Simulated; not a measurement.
## YTe, relaxed from a PbO-type start to space group Pm-3m (read at 0.02 Å)

Method: PBE, scalar-relativistic; no spin polarisation; PAW, 420 eV, Γ-centred 6×6×10 mesh, 0.05 eV Gaussian smearing; PAW files: the program's generated set soft_2.

```yaml
crystal:
  lattice:
    - [5.35147, 0.00000, 0.00000]
    - [0.00000, 5.35147, 0.00000]
    - [0.00000, 0.00000, 3.78388]
  atoms:
    - { symbol: Y, position: [0.50000, 0.00000, 0.50000] }
    - { symbol: Y, position: [0.00000, 0.50000, 0.50000] }
    - { symbol: Te, position: [0.00000, 0.00000, 0.00000] }
    - { symbol: Te, position: [0.50000, 0.50000, 0.00000] }
```

This is a trial structure; measured cells of the compound in the Crystallography Open Database are in space group Fm-3m (rock salt).

The geometry was relaxed with PBE and stays fixed; the gap of the first row includes a band path, the others are on their meshes. A negative pressure means that the level wants a smaller cell.

| level | k-mesh | gap (eV) | P (GPa) | rough cost (core-min) |
| --- | --- | --- | --- | --- |
| PBE | 6×6×10 | metal | 0.0 | – |

Q: And under PBE with spin–orbit coupling (6×6×10): gap, pressure?

A: Gap zero (metallic), pressure 0.0 GPa; cost roughly 110 core-seconds.

Q: Give the gap and the pressure for r²SCAN (6×6×10, 500 eV).

A: Gap zero (metallic), pressure 0.0 GPa; cost about 30 core-seconds.

Q: Give the gap and the pressure for PBEsol (6×6×10).

A: Gap zero (metallic), pressure -3.0 GPa; cost of the order of 11 core-seconds.

Q: And under LDA (6×6×10): gap, pressure?

A: Gap zero (metallic), pressure -4.8 GPa; cost of the order of 11 core-seconds.

**Why the levels differ.**

To first order a pressure P at this geometry moves the equilibrium volume by ΔV/V ≈ P/B0, with B0 = 65 GPa from PBE's equation of state: PBEsol −3.00/64.8 = −4.6 %, about 25.8 Å³/atom; LDA −4.80/64.8 = −7.4 %, about 25.1 Å³/atom (from 27.09). These are estimates, not relaxations, and those over 6 % overshoot where the cell shrinks, since it stiffens.

The pressures rise from LDA over PBEsol to PBE. The gradient terms favour an uneven density and so weaken the binding; PBEsol's are smaller than PBE's, and LDA has none.

Pressures are a third of the stress tensor's trace; costs are rough, on shared cores (Arm Neoverse V2).
